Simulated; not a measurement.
Relaxation of TiSb2 (CdI2-type structure), step by step

The computed numbers are results of PBE, scalar-relativistic (no spin polarisation) in a plane-wave PAW code at 420 eV, 10×10×6 k-mesh, Gaussian smearing of 0.05 eV. The datasets are the program's generated set soft_2.

The start was a prototype's sites filled with these elements. The Crystallography Open Database lists the compound in space group I4/mcm, so this is a trial structure.

```yaml
crystal:
  lattice:
    - [3.6443333598, 0.0, 0.0]
    - [-1.8221666799, 3.1560852694, 0.0]
    - [0.0, 0.0, 5.8790660804]
  atoms:
    - { symbol: Ti, position: [0.0, 0.0, 0.0] }
    - { symbol: Sb, position: [0.3333333333, 0.6666666667, 0.252] }
    - { symbol: Sb, position: [0.6666666667, 0.3333333333, 0.748] }
basis:
  ecutwfc: 420
  ecutrho_ratio: 4
kpoints:
  mp_grid: { grid: [10, 10, 6] }
hamiltonian:
  xc: pbe
scf:
  occupations: { method: gaussian, width: 0.05 }
output:
  forces: true
  stress: true
  eigenvalues: true
relax:
  f_tol: 0.01
  max_steps: 60
  cell: { stress_tol: 0.04 }
```

Launched as:
```sh
dft run input.yaml --threads 2 --pin off --max-ram 2662MiB --backend cpu --events-out ev --progress --plain --runs-dir out
```

Positions (Å) and forces (eV/Å) at the first step:

```xyz
3
Lattice="3.644 0.000 0.000 -1.822 3.156 0.000 0.000 0.000 5.879" Properties=species:S:1:pos:R:3:forces:R:3 pbc="T T T"
Ti    0.000    0.000    0.000    0.000    0.000    0.000
Sb    0.000    2.104    1.482    0.000    0.000    2.870
Sb    1.822    1.052    4.398    0.000    0.000   -2.870
```

Question: Where does the relaxation end?

Answer: After 13 further evaluations the energy is 385.1 meV/atom lower and the largest force component 0.001 eV/Å; space group P-3m1.
```xyz
3
Lattice="3.435 0.000 0.000 -1.718 2.975 0.000 0.000 0.000 6.811" Properties=species:S:1:pos:R:3 pbc="T T T"
Ti    0.000    0.000    0.000
Sb    0.000    1.983    2.026
Sb    1.718    0.992    4.785
```

The course:

```csv
step,E − E(end) (meV/atom),largest force component (eV/Å),P (GPa),a (Å),b (Å),c (Å),accepted
1,385.11,2.870,17.67,3.644,3.644,5.879,yes
2,73.42,0.545,1.16,3.737,3.737,6.049,yes
3,27.45,0.431,-0.80,3.585,3.585,6.329,yes
4,11.22,0.105,-1.17,3.546,3.546,6.519,yes
5,3.92,0.014,0.00,3.426,3.426,6.807,yes
6,2.92,0.020,-0.23,3.462,3.462,6.706,yes
7,2.79,0.001,0.15,3.455,3.455,6.687,yes
8,2.78,0.001,-0.01,3.456,3.456,6.698,yes
9,0.69,0.001,0.19,3.456,3.456,6.698,yes
10,0.22,0.003,0.05,3.447,3.447,6.752,yes
11,0.06,0.018,0.08,3.430,3.430,6.822,yes
12,0.06,0.028,0.06,3.436,3.436,6.812,yes
13,0.02,0.001,0.01,3.435,3.435,6.811,yes
14,0.00,0.001,0.00,3.435,3.435,6.811,yes
```

Late in the path the plane-wave basis is renewed for the changed cell, which shifts energy and pressure at the same geometry (Pulay error), so rows before the renewal hold an offset.

Step 13 in full:

```xyz
3
Lattice="3.435 0.000 0.000 -1.718 2.975 0.000 0.000 0.000 6.811" Properties=species:S:1:pos:R:3:forces:R:3 pbc="T T T"
Ti    0.000    0.000    0.000    0.000    0.000    0.000
Sb    0.000    1.983    2.026    0.000    0.000    0.001
Sb    1.718    0.992    4.785    0.000    0.000   -0.001
```

It ran for 53 s on 2 threads of Arm Neoverse V1, on a shared host, peak memory 0.43 GiB.

These numbers lack spin–orbit coupling.
